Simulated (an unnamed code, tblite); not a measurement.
LaN: GFN1-xTB, run from Python

These are simulated results from tblite 0.8.0, not measurements. The cell was built from a prototype and was relaxed with r2SCAN in plane waves (unnamed code). Not every such cell is a known phase. All runs are without spin polarisation.

The symmetry is F-43m (No. 216, cubic); conventional cell a = 5.605 Å, 22.01 Å³ an atom. Around La lie 4 N at 2.43 Å; around N lie 4 La at 2.43 Å.

tblite solves periodic systems at the zone centre alone, so the script builds a cluster of 2×2×2 conventional cells (64 atoms), which folds in a coarse mesh of k points.

The script, run.py:

```python
import json
from ase import Atoms
from ase.build import make_supercell
from ase.units import Bohr, GPa, Hartree
from tblite.interface import Calculator

atoms = Atoms(['La', 'N'],
              cell=[[-0.0, 2.802384, 2.802384], [2.802384, -0.0, 2.802384], [2.802384, 2.802384, 0.0]],
              scaled_positions=[[-0.0, 0.0, 0.0], [0.25, 0.25, 0.25]],
              pbc=True)
cluster = make_supercell(atoms, [[-2, 2, 2], [-2, -2, 2], [2, -2, 2]])
calc = Calculator('GFN1-xTB', cluster.numbers, cluster.positions / Bohr, lattice=cluster.cell[:] / Bohr, periodic=cluster.pbc)
calc.set('temperature', 0.02 / Hartree)
calc.set('max-iter', 150)
res = calc.singlepoint()
levels = res.get('orbital-energies') * Hartree
nv = round(res.get('orbital-occupations').sum() / 2)
cells = len(cluster) // len(atoms)
out = {'energy_per_cell': res.get('energy') * Hartree / cells, 'homo': levels[nv - 1], 'lumo': levels[nv],
       'stress': (-res.get('virial') * Hartree / cluster.get_volume() / GPa).tolist(), 'charges': res.get('charges')[:len(atoms)].tolist(), 'electrons': 2 * nv / cells}
json.dump(out, open('results.json', 'w'))
for key, value in out.items():
    print(key, value)
```

Command: `python run.py`.

What it printed:

```
------------------------------------------------------------
  cycle        total energy    energy error   density error
------------------------------------------------------------
      1     -73.10681633040  -7.2701326E+01   1.6306651E+00
      2     0.5845437768993E-01   7.3165271E+01   3.0966242E+00
      3     -107.0173805989  -1.0707583E+02   9.8665902E-01
      4     -114.4879606673  -7.4705801E+00   7.2067978E-01
      5     -103.4946104700   1.0993350E+01   7.9599750E-01
      6     -109.5012206887  -6.0066102E+00   8.8434635E-01
      7     -114.9903375112  -5.4891168E+00   5.6590609E-01
      8     -116.4667200667  -1.4763826E+00   1.3926146E+00
      9     -134.1187438312  -1.7652024E+01   1.7185083E+00
     10     -184.9433172559  -5.0824573E+01   1.5425400E+00
     11     -127.7938999284   5.7149417E+01   7.8679919E-01
     12     -121.1700172950   6.6238826E+00   3.9830657E-01
     13     -166.2095023415  -4.5039485E+01   1.0872628E+00
     14     -118.5767094139   4.7632793E+01   4.7968200E-01
     15     -125.4716947972  -6.8949854E+00   7.0886263E-01
     16     -127.8100813152  -2.3383865E+00   9.8601670E-01
     17     -156.1099171855  -2.8299836E+01   1.1955260E+00
     18     -152.7706785397   3.3392386E+00   1.0917182E+00
     19     -146.6690985331   6.1015800E+00   9.9281787E-01
     20     -123.2702848760   2.3398814E+01   5.9956005E-01
     21     -120.2786463916   2.9916385E+00   4.3803271E-01
     22     -123.3780849778  -3.0994386E+00   6.5489344E-01
     23     -123.9242262566  -5.4614128E-01   1.0406407E+00
     24     -121.5438428679   2.3803834E+00   1.0205628E+00
     25     -118.9573712809   2.5864716E+00   7.8141258E-01
     26     -120.8499101004  -1.8925388E+00   4.7955987E-01
     27     -122.9213416342  -2.0714315E+00   3.0173156E-01
     28     -124.2703929013  -1.3490513E+00   1.4081565E-01
     29     -124.2647680859   5.6248154E-03   1.4228418E-01
     30     -124.2079648882   5.6803198E-02   1.6418303E-01
     31     -124.2897962432  -8.1831355E-02   1.5003884E-01
     32     -124.1378224888   1.5197375E-01   1.5871686E-01
     33     -123.6652657410   4.7255675E-01   1.9767988E-01
     34     -123.8054316000  -1.4016586E-01   1.8527871E-01
     35     -124.3752962030  -5.6986460E-01   1.2552868E-01
     36     -124.5330464936  -1.5775029E-01   1.1016129E-01
     37     -124.5065562796   2.6490214E-02   1.1774123E-01
     38     -124.5187428225  -1.2186543E-02   1.1521649E-01
     39     -124.5256416977  -6.8988752E-03   1.1335763E-01
     40     -124.5213495688   4.2921288E-03   1.1454287E-01
     41     -124.4736394302   4.7710139E-02   1.2411318E-01
     42     -124.4564336462   1.7205784E-02   1.2612558E-01
     43     -124.4971335673  -4.0699921E-02   1.1697031E-01
     44     -124.5677545755  -7.0621008E-02   9.6887918E-02
     45     -124.5434114572   2.4343118E-02   9.6542972E-02
     46     -124.5733558707  -2.9944413E-02   8.9501315E-02
     47     -124.6461323636  -7.2776493E-02   7.3959422E-02
     48     -124.6524101637  -6.2778001E-03   7.2187166E-02
     49     -124.6603756838  -7.9655201E-03   6.9223881E-02
     50     -124.6735615620  -1.3185878E-02   6.4257732E-02
     51     -124.7034077545  -2.9846192E-02   5.3991894E-02
     52     -124.7047620095  -1.3542551E-03   5.3845467E-02
     53     -124.7084484906  -3.6864810E-03   5.2770298E-02
     54     -124.7260320169  -1.7583526E-02   4.6995047E-02
     55     -124.7337147964  -7.6827795E-03   4.4335058E-02
     56     -124.7403316157  -6.6168193E-03   4.1600220E-02
     57     -124.7474830665  -7.1514508E-03   3.8207337E-02
     58     -124.7500892170  -2.6061506E-03   3.6759822E-02
     59     -124.7551351583  -5.0459413E-03   3.3773864E-02
     60     -124.7576098253  -2.4746670E-03   3.2209754E-02
     61     -124.7621185356  -4.5087102E-03   2.9037261E-02
     62     -124.7630817787  -9.6324311E-04   2.7986982E-02
     63     -124.7672723370  -4.1905584E-03   2.4786772E-02
     64     -124.7723070163  -5.0346793E-03   2.0261933E-02
     65     -124.7734545217  -1.1475054E-03   1.9064801E-02
     66     -124.7748634830  -1.4089613E-03   1.7470238E-02
     67     -124.7754495624  -5.8607944E-04   1.6772354E-02
     68     -124.7772998671  -1.8503046E-03   1.4450185E-02
     69     -124.7778604196  -5.6055253E-04   1.3596667E-02
     70     -124.7782293498  -3.6893024E-04   1.2993379E-02
     71     -124.7787453033  -5.1595350E-04   1.2113443E-02
     72     -124.7790902554  -3.4495202E-04   1.1490835E-02
     73     -124.7801065239  -1.0162686E-03   9.2256258E-03
     74     -124.7802948893  -1.8836540E-04   8.7597613E-03
     75     -124.7809198943  -6.2500492E-04   7.0384840E-03
     76     -124.7810673066  -1.4741232E-04   6.5549810E-03
     77     -124.7812857963  -2.1848970E-04   5.6916220E-03
     78     -124.7813582677  -7.2471374E-05   5.4121598E-03
     79     -124.7815752437  -2.1697609E-04   4.4645210E-03
     80     -124.7817057836  -1.3053985E-04   3.7880744E-03
     81     -124.7817465501  -4.0766504E-05   3.5619525E-03
     82     -124.7818538553  -1.0730519E-04   2.8958026E-03
     83     -124.7818854173  -3.1562039E-05   2.6747529E-03
     84     -124.7819608137  -7.5396344E-05   2.0183356E-03
     85     -124.7819681086  -7.2948825E-06   1.9501666E-03
     86     -124.7820065208  -3.8412240E-05   1.5276041E-03
     87     -124.7820234938  -1.6973021E-05   1.2909400E-03
     88     -124.7820486487  -2.5154910E-05   8.4979200E-04
     89     -124.7820539385  -5.2897312E-06   7.2763163E-04
     90     -124.7820584782  -4.5397394E-06   6.0110126E-04
     91     -124.7820612075  -2.7293219E-06   5.0756225E-04
     92     -124.7820627520  -1.5444806E-06   4.3974098E-04
     93     -124.7820640963  -1.3442846E-06   3.7178548E-04
     94     -124.7820645160  -4.1973165E-07   3.4642928E-04
     95     -124.7820654326  -9.1658825E-07   2.7840087E-04
     96     -124.7820656477  -2.1505373E-07   2.5997301E-04
     97     -124.7820661957  -5.4806267E-07   2.0555883E-04
     98     -124.7820663515  -1.5576542E-07   1.8739844E-04
     99     -124.7820665472  -1.9575997E-07   1.6644818E-04
    100     -124.7820668238  -2.7657684E-07   1.3152347E-04
    101     -124.7820669966  -1.7277594E-07   1.0248765E-04
    102     -124.7820670968  -1.0024884E-07   8.1119555E-05
    103     -124.7820671956  -9.8747520E-08   4.8084398E-05
    104     -124.7820672258  -3.0211410E-08   3.4370262E-05
    105     -124.7820672329  -7.0961477E-09   3.0235859E-05
    106     -124.7820672495  -1.6594583E-08   1.6123483E-05
------------------------------------------------------------

energy_per_cell -106.10915627639199
homo -10.577464483539885
lumo -10.577464483535426
stress [[4.880193218308373, -7.035458936448072e-06, 7.0354049910449576e-06], [-7.0354589361476005e-06, 4.8801932185424635, 7.035385911344475e-06], [7.0354049910094745e-06, 7.0353859113114555e-06, 4.880193218434682]]
charges [0.6811977604274696, -0.681216694805755]
electrons 8.0
```

The cycle table is in hartree for the whole cluster, and the lines after it are in eV (the energy for one cell). The printed stress is in GPa and positive in compression, and the pressure is its mean diagonal.

GFN1-xTB gives no gap at the points read. On the same cell, plane-wave PBE (unnamed code, 8×8×8 k points and the special points) gives a gap of 1.17 eV and r2SCAN a gap of 1.51 eV; on shared hosts these took about 3.8 and 9.5 core-seconds on the 2-atom cell. Spin-orbit coupling, left out in all these runs, can cut or reorder the gap by tenths of an eV, up to about 1 eV with Pb or Bi. This method closes a gap that PBE finds, a failure in kind.

The same script was run on cells scaled at fixed shape and fractional coordinates:

| volume (Å³/atom) | energy (meV/atom) | pressure (GPa, positive in compression) | gap (eV) |
| --- | --- | --- | --- |
| 19.37 | 91.9 | 6.26 | 0.00 |
| 20.69 | 43.1 | 5.57 | 0.00 |
| 22.01 | 0.0 | 4.88 | 0.00 |
| 23.33 | -37.2 | 4.16 | 0.00 |
| 24.65 | -68.5 | 3.45 | 0.00 |

The minimum lies beyond the largest of these volumes.

xTB was fitted mostly to molecules, and a small cluster samples few k points, so gaps, pressures and kinks along a curve can be far from a solid's.

The runs are scalar-relativistic, without spin-orbit coupling.
